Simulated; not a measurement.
**4-layer 2H-MoSSe (2H stacking) in a perpendicular field**

What dipole does a perpendicular field induce in the 4-layer 2H-MoSSe (2H stacking)? A positive field points along +c.

Main program and level: unnamed code; plane-wave DFT, PBE-D3(BJ), built-in PAW (set soft_1); PAW set soft_1.

Report form: the programs' logs are mostly left out.

### 1. Starting point

The cell holds 12 atoms: 4 Se, 4 Mo and 4 S. Cell: a = 3.250 Å, b = 3.250 Å, c = 76.422 Å, α = 90.0°, β = 90.0°, γ = 120.0°. Regions: layer 1: 2H-MoSSe, 3 atoms (1 Se, 1 Mo and 1 S); layer 2: 2H-MoSSe, 3 atoms (1 Se, 1 Mo and 1 S); layer 3: 2H-MoSSe, 3 atoms (1 Se, 1 Mo and 1 S); layer 4: 2H-MoSSe, 3 atoms (1 Se, 1 Mo and 1 S). Vacuum lies along c.

### 2. Relaxing the slab

The starting cell is a guess, so the in-plane lattice and the atoms are relaxed first, with the slab cut off from its images along the normal.

Contents of input.yaml:

```yaml
crystal:
  lattice:
    - [3.25, 0.0, 0.0]
    - [-1.625, 2.8145825623, 0.0]
    - [0.0, 0.0, 76.4222855131]
  atoms:
    - { symbol: Se, position: [0.3333333333, 0.6666666667, 0.3513373072] }
    - { symbol: Mo, position: [0.0, 0.0, 0.375000895] }
    - { symbol: S, position: [0.3333333333, 0.6666666667, 0.3957362852] }
    - { symbol: Se, position: [0.0, 0.0, 0.4356461097] }
    - { symbol: Mo, position: [0.3333333333, 0.6666666667, 0.4593096975] }
    - { symbol: S, position: [0.0, 0.0, 0.4800450878] }
    - { symbol: Se, position: [0.3333333333, 0.6666666667, 0.5199549122] }
    - { symbol: Mo, position: [0.0, 0.0, 0.5436185001] }
    - { symbol: S, position: [0.3333333333, 0.6666666667, 0.5643538903] }
    - { symbol: Se, position: [0.0, 0.0, 0.6042637148] }
    - { symbol: Mo, position: [0.3333333333, 0.6666666667, 0.6279273026] }
    - { symbol: S, position: [0.0, 0.0, 0.6486626928] }
  periodic: [true, true, false]
kpoints:
  mp_grid: { grid: [12, 12, 1] }
hamiltonian:
  xc: pbe
  dispersion: d3bj
  pseudopotentials: { kind: paw, paw: { folder: soft_1 } }
scf:
  occupations: { method: fermi_dirac, width: 0.05 }
  convergence: { dr2_threshold: 1.0e-09 }
relax:
  f_tol: 0.004
  max_steps: 90
  cell: {}
output:
  write_potential: true
  write_density: true
  volumetric_format: npy
```

On the command line:

```sh
> dft run input.yaml --threads 4 --pin off --max-ram 8192MiB --backend cpu --events-out ev --progress --plain --runs-dir out
```

It took 7.4 min on 4 threads of Intel Xeon Platinum 8488C (Sapphire Rapids), shared host; peak memory 2.1 GiB; 29 min of CPU time.

The steps of the relaxation:

```
step  energy less that of the first step (eV)  largest force component (eV/Å)  volume (Å³)
   1                                   0.0000                          1.5225       699.06
   2                                   0.0601                          2.3536       685.23
   3                                  -0.5219                          0.3175       680.97
   4                                  -0.5479                          0.0964       685.10
   5                                  -0.5660                          0.0287       681.88
   6                                  -0.5410                          0.2151       682.09
   7                                  -0.5706                          0.0117       683.04
   8                                  -0.5717                          0.0069       683.44
   9                                  -0.5719                          0.0048       683.42
  10                                  -0.5719                          0.0026       683.44
  11                                  -0.5719                          0.0025       683.37
 12*                                  -0.5710                          0.0024       683.37
```

Relaxation steps marked * repeat the geometry before them on a plane-wave basis chosen anew for their cell, so energy and pressure can jump there. Relaxation steps 2, 6 were tried and not accepted.

The run keeps the 6 symmetry operations that it works with, so distortions that break them were not tested.

```
cell as run  before  after  change
      a (Å)   3.250  3.213  -1.1 %
      b (Å)   3.250  3.213  -1.1 %
```

The atoms that moved most (Å, along periodic axes as changes of fractional coordinates times the final cell, across vacuum about the mean position):

```
atom     dx     dy      dz  length
 Se1  0.000  0.000   0.442   0.442
 S12  0.000  0.000  -0.430   0.430
Mo11  0.000  0.000  -0.379   0.379
 Mo2  0.000  0.000   0.344   0.344
  S3  0.000  0.000   0.292   0.292
Se10  0.000  0.000  -0.279   0.279
 Se4  0.000  0.000   0.205   0.205
  S9  0.000  0.000  -0.187   0.187
```

Numbers from this step:

- energy at zero smearing: -45323.0334 eV

The lattice constant a goes from 3.250 to 3.213 Å.

### 3. Single point, field 0

A sawtooth potential applies the field, turning back in the middle of the vacuum. With the dipole correction the typed value is the field outside the slab. The induced dipole is small, so the SCF threshold is tight.

The cell differs from the one that the last finished run ended in (c 76.422 → 39.851 Å).

Contents of input.yaml:

```yaml
crystal:
  lattice:
    - [3.2133180341, 0.0, 0.0]
    - [-1.6066590171, 2.782815048, 0.0]
    - [0.0, 0.0, 39.850648497]
  atoms:
    - { symbol: Se, position: [0.3333333333, 0.6666666667, 0.2258432507] }
    - { symbol: Mo, position: [0.0, 0.0, 0.2687795233] }
    - { symbol: S, position: [0.3333333333, 0.6666666667, 0.3072362085] }
    - { symbol: Se, position: [0.0, 0.0, 0.3815963686] }
    - { symbol: Mo, position: [0.3333333333, 0.6666666667, 0.4244859739] }
    - { symbol: S, position: [0.0, 0.0, 0.4629081515] }
    - { symbol: Se, position: [0.3333333333, 0.6666666667, 0.5372745664] }
    - { symbol: Mo, position: [0.0, 0.0, 0.5801621921] }
    - { symbol: S, position: [0.3333333333, 0.6666666667, 0.6185649839] }
    - { symbol: Se, position: [0.0, 0.0, 0.6927961288] }
    - { symbol: Mo, position: [0.3333333333, 0.6666666667, 0.7356728049] }
    - { symbol: S, position: [0.0, 0.0, 0.7741567493] }
kpoints:
  mp_grid: { grid: [18, 18, 1] }
  band_path:
    path: [[0, 0, 0], [0.5, 0, 0], [0.33333333, 0.33333333, 0], [0, 0, 0]]
    npoints: 16
hamiltonian:
  xc: pbe
  dispersion: d3bj
  pseudopotentials: { kind: paw, paw: { folder: soft_1 } }
scf:
  occupations: { method: fermi_dirac, width: 0.02585 }
  convergence: { dr2_threshold: 1.0e-10 }
efield:
  axis: 3
  dipole_correction: true
  ramp_position: 0.97
  ramp_width: 0.06
  amplitude: 0
output:
  dos: { projected: true, e_range: [-6, 5] }
  write_potential: true
  write_density: true
  volumetric_format: npy
  elf: true
```

It took 60 s on 4 threads; peak memory 1.8 GiB; 3.9 min of CPU time.

Numbers from this step:

```yaml
energy_at_zero_smearing: -45323.0360 eV
work_function_upper_face: 5.811 eV
work_function_lower_face: 3.645 eV
dipole_along_the_normal: -0.1071 e·Å
step_between_the_vacuum_levels: 2.166 eV
```

Running mean over a fixed 2.5 Å (it still follows the layers) of the planar mean; the ramp of the sawtooth is left out. Table of electron's electrostatic potential energy less the Fermi level by z:

```
z (Å)  electron's electrostatic potential energy less the Fermi level (eV)
    4                                                                 3.65
    5                                                                 3.64
    6                                                                 3.60
    7                                                                 2.81
    8                                                               -0.517
    9                                                                -4.89
   10                                                                -10.7
   11                                                                -12.2
   12                                                                -8.73
   13                                                                -2.66
   14                                                               -0.518
   15                                                                -3.32
   16                                                                -9.56
   17                                                                -11.5
   18                                                                -9.90
   19                                                                -3.01
   20                                                               -0.259
   21                                                                -2.01
   22                                                                -8.09
   23                                                                -10.8
   24                                                                -10.7
   25                                                                -3.52
   26                                                               -0.146
   27                                                               -0.799
   28                                                                -6.28
   29                                                                -10.0
   30                                                                -10.8
   31                                                                -4.08
   32                                                                 1.43
   33                                                                 5.42
   34                                                                 5.79
   35                                                                 5.81
   36                                                                 5.81
```

The density of states has structure finer than the step of the table below, so its rows give means over 0.2 eV, whole bins alone (the curve runs from -6 to 2.02 eV). Peaks (eV: height): -5.20: 16.3, -5.06: 14.8, -4.57: 16.2, -4.04: 20.9, -2.22: 16.8, -1.86: 19.7, 1.77: 16.5.

Density of states against energy, zero at the Fermi level; means over each step:

```
energy (eV)  density of states (states/eV a cell)
       -5.8                                  7.92
       -5.6                                  8.14
       -5.4                                  9.01
       -5.2                                  10.1
       -5.0                                  10.2
       -4.8                                  7.91
       -4.6                                  10.3
       -4.4                                  8.59
       -4.2                                  9.08
       -4.0                                  13.3
       -3.8                                  8.97
       -3.6                                  10.1
       -3.4                                  10.2
       -3.2                                  12.1
       -3.0                                  10.6
       -2.8                                  9.64
       -2.6                                  10.3
       -2.4                                  10.2
       -2.2                                  10.1
       -2.0                                  9.12
       -1.8                                  12.2
       -1.6                                  7.15
       -1.4                                  8.22
       -1.2                                  5.05
       -1.0                                  4.05
       -0.8                                  5.15
       -0.6                                  3.36
       -0.4                                  1.93
       -0.2                                 0.702
        0.0                                 0.676
        0.2                                  3.00
        0.4                                  3.77
        0.6                                  5.09
        0.8                                  8.21
        1.0                                  8.11
        1.2                                  9.89
        1.4                                  10.4
        1.6                                  10.4
        1.8                                  13.0
```

Projected DOS per atom over height of the atomic layer and energy from the Fermi level. Layers: Se Mo S Se Mo S Se Mo S Se Mo S from below.

Values in states/eV, 22 rows by 12 columns, each cell a mean:
```
0.37 0.97 0.51 0.53 1.57 0.74 0.88 3.01 0.69 0.54 2.01 0.30
0.51 1.18 0.58 0.82 2.64 0.72 0.45 2.12 0.37 0.19 0.55 0.08
0.62 2.20 0.81 0.54 2.40 0.46 0.40 1.26 0.21 0.04 0.11 0.02
0.79 2.76 0.52 0.48 1.59 0.27 0.07 0.18 0.03 0.00 0.01 0.00
0.69 2.25 0.35 0.08 0.21 0.03 0.01 0.01 0.00 0.00 0.00 0.00
0.17 0.43 0.09 0.03 0.07 0.01 0.00 0.03 0.03 0.03 0.09 0.02
0.00 0.00 0.00 0.00 0.01 0.01 0.02 0.08 0.05 0.20 1.06 0.29
0.00 0.00 0.00 0.01 0.09 0.07 0.10 0.46 0.20 0.58 1.91 0.89
0.00 0.06 0.06 0.07 0.26 0.12 0.47 1.58 0.52 0.42 0.56 0.35
0.01 0.15 0.11 0.37 1.36 0.42 0.45 1.27 0.57 1.17 0.99 0.71
0.21 1.05 0.30 0.48 1.60 0.67 0.96 0.79 0.52 1.32 1.03 1.00
0.46 1.77 0.66 0.81 0.74 0.44 1.24 1.12 0.76 0.97 0.56 0.81
0.69 0.76 0.42 1.17 1.01 0.73 1.18 0.76 0.99 0.44 0.95 0.73
1.12 0.95 0.63 1.30 0.90 1.02 0.54 0.76 0.71 0.54 0.90 0.74
1.36 1.03 0.99 0.64 0.63 0.68 0.51 0.88 0.73 0.96 1.26 1.38
0.87 0.58 0.81 0.45 0.93 0.74 0.79 1.21 1.13 0.59 0.72 0.86
0.48 0.92 0.77 0.74 1.17 1.05 0.77 0.84 0.84 1.05 1.09 1.28
0.61 0.96 0.87 0.80 0.91 0.93 0.78 0.85 1.03 0.40 0.35 0.42
0.84 1.04 1.05 0.66 0.77 0.93 0.71 0.70 0.81 0.36 0.38 0.45
0.82 0.78 0.77 0.94 0.90 1.01 0.51 0.44 0.54 0.93 1.19 1.33
1.08 1.09 1.26 0.40 0.35 0.49 0.50 0.44 0.56 0.99 0.78 0.51
0.45 0.36 0.47 0.53 0.47 0.52 1.10 1.28 1.38 0.65 0.33 0.25
```
Columns: height of the atomic layer (Å) from 9 to 30.9 (not evenly spaced); rows upwards: energy from the Fermi level (eV) from -5.96 to 1.96.

Electronic bands along the path, in eV, zero at the Fermi level:

```
  point  band 69  band 70  band 71  band 72  band 73  band 74  band 75  band 76
      Γ    -1.17    -0.76    -0.45     0.03     1.25     1.25     1.62     1.62
halfway    -1.62    -1.56    -1.32    -0.88     0.30     0.76     0.84     1.23
      M    -1.41    -1.38    -0.86    -0.83     0.59     0.97     1.05     1.47
halfway    -1.85    -1.39    -0.95    -0.42     0.46     0.92     1.27     1.36
      K    -1.62    -1.16    -0.72    -0.19     0.08     0.54     0.98     1.01
halfway    -1.76    -1.35    -1.32    -0.79     0.04     0.53     0.76     0.92
      Γ    -1.17    -0.76    -0.45     0.03     1.25     1.25     1.62     1.62
```

ELF in the ca plane at fractional y = 0.667, with atoms of Se and S and Mo within 0.2 Å of it. It is the smooth field of the valence electrons, not physical close to the nuclei.

Values, 5 rows by 16 columns, each cell a mean:
```
0.00 0.00 0.00 0.01 0.09 0.27 0.22 0.30 0.22 0.17 0.19 0.71 0.63 0.29 0.56 0.75
0.00 0.00 0.00 0.06 0.38 0.59 0.43 0.23 0.50 0.53 0.16 0.60 0.54 0.28 0.43 0.64
0.00 0.00 0.02 0.31 0.82 0.60 0.60 0.29 0.61 0.74 0.31 0.19 0.31 0.63 0.40 0.22
0.00 0.00 0.02 0.37 0.85 0.46 0.55 0.31 0.48 0.65 0.36 0.12 0.29 0.62 0.45 0.15
0.00 0.00 0.01 0.14 0.62 0.72 0.56 0.23 0.67 0.74 0.19 0.45 0.44 0.40 0.37 0.48
```
Columns run along c (16.0 Å, from fractional 0.09 to 0.49 of the cell), rows up along a (3.2 Å). Atoms in or near the plane, at fractional coordinates: Se at (0.23, 0.33), S at (0.31, 0.33), Mo at (0.42, 0.33).

Valence density in the ca plane at fractional y = 0.667, with atoms of Se and S and Mo within 0.2 Å of it. It is the smooth field of the valence electrons, not physical close to the nuclei.

Ten steps, logarithmic in the rise over the least value, from '0' (0 e/Å³) to '9' (31 e/Å³), each cell a mean:
```
00000000000000000001111122111000000122211111
00000000000000000000111122111000000122211111
00000000000000000011211111112110000111111221
00000000000000000124432111223321000011123553
00000000000000000248952111232232100000135665
00000000000000000249962111232232100000135665
00000000000000000135532111223321000001124554
00000000000000000012221111122210000111112222
```
Columns run along c (16.0 Å, from fractional 0.05 to 0.45 of the cell), rows up along a (3.2 Å). Atoms in or near the plane, at fractional coordinates: Se at (0.23, 0.33), S at (0.31, 0.33), Mo at (0.42, 0.33).

Electrostatic potential energy in the ca plane at fractional y = 0.667, with atoms of Se and S and Mo within 0.2 Å of it. With pseudopotentials it is smooth inside the atoms' cores, unlike the true potential.

Ten even steps from '0' (-40 eV) to '9' (11 eV), each cell a mean:
```
99999999999999999999988755789999999876788888
99999999999999999999998655789999999876788888
99999999999999999987788777888889999988887667
99999999999999999865557888863258999999873113
99999999999999999768965898721116999999850000
99999999999999999769975898711116999999840000
99999999999999999856657888851148999999862002
99999999999999999987678877887789999988887557
```
Columns run along c (16.0 Å, from fractional 0.05 to 0.45 of the cell; values clipped at the 3rd and 97th percentile), rows up along a (3.2 Å). Atoms in or near the plane, at fractional coordinates: Se at (0.23, 0.33), S at (0.31, 0.33), Mo at (0.42, 0.33).

The work function of the upper face is 5.81 eV.

### 4. Single point, field 0.1 V/Å

input.yaml, as its differences from that of step 3:

```diff
@@ -35,5 +35,4 @@
   ramp_width: 0.06
-  amplitude: 0
+  amplitude: 0.1
 output:
-  dos: { projected: true, e_range: [-6, 5] }
   write_potential: true
@@ -41,2 +40 @@
   volumetric_format: npy
-  elf: true
```

Run time: 66 s. Hardware: 4 threads; peak memory 1.7 GiB; 4.3 min of CPU time.

The dipole is 0.0105 e·Å, 0.118 e·Å from its value without field.

### 5. Single point, field -0.1 V/Å

input.yaml, as its differences from that of step 4:

```diff
@@ -35,3 +35,3 @@
   ramp_width: 0.06
-  amplitude: 0.1
+  amplitude: -0.1
 output:
```

Run time: 54 s. Hardware: 4 threads; peak memory 1.7 GiB; 3.5 min of CPU time.

The dipole is -0.224 e·Å, -0.117 e·Å from its value without field, and the gap 0.040 eV.

### 6. Atoms held, field 0.2 V/Å

input.yaml, as its differences from that of step 5:

```diff
@@ -35,3 +35,3 @@
   ramp_width: 0.06
-  amplitude: -0.1
+  amplitude: 0.2
 output:
```

Elapsed: 77 s, on 4 threads; peak memory 1.7 GiB.

The dipole is 0.128 e·Å, 0.236 e·Å from its value without field.

[end of part 1 of 2]

[Logs are printed without paths, hosts, clocks, repeated set-up lines and the standing remarks that a program may print on its own settings, such as how far it seeks lower states.]

[Hosts, paths, dates, database ids (printed as entryN), source tags and the programs' standing remarks are cut or masked in the printed files.]

[Maps of the electrostatic potential energy from the program leave out the sawtooth potential of an applied field or a dipole correction, so their vacuum need not be flat; planar profiles and work functions include it.]

[The density of states shown here was stored with 400 of the rows of the run's finer table, so its peaks can read low, often by over a quarter, or be missed, and its means over a window can be off by a tenth or more.]
